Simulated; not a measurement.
Two states of ThCo₂

```
Th Co
1.0
    -0.01647    4.06976    0.02984
     4.15990   -0.01647   -0.01065
     2.08466    1.99038   -4.94241
Th Co
1 2
Cartesian
  6.1779 1.9996 -4.8489
  2.0001 4.1994 -2.5823
  4.2014 2.2723 -2.4094
```

Single point with PBE. Cutoff 420 eV, PAW datasets, 5×5×4 (shifted by 0, 0.5, 0 steps) k mesh, fermi-dirac filling (width 0.0497 eV).

State A: no moments (no spin polarisation). State B: Co2 up, Co3 up (collinear spin).

Question: Compare the two self-consistent states.

Answer: State B is lower by 143.3 meV an atom at zero smearing; in free energy at this smearing B lies -137.7 meV an atom from A.

```tsv
state	free energy (meV/atom)	largest moment in a small sphere (μB)	net moment (μB/cell)	gap on mesh (eV)	pressure (GPa)	largest force (eV/Å)
A	137.7	0.00	0.00	metal	-19.2	0.42
B	0.0	1.54	2.32	metal	-17.0	0.23
```

Origin: a strained cell with displaced atoms, so it need not be a known compound. Caveats: the k mesh is coarse if the cell is a metal; atoms or cell far from equilibrium.

Timing: of two timed runs behind this (inputs of 3 atoms), the shorter took 52 s of wall time and the longer 95 s, on one thread (processor not recorded). The program was a development build.
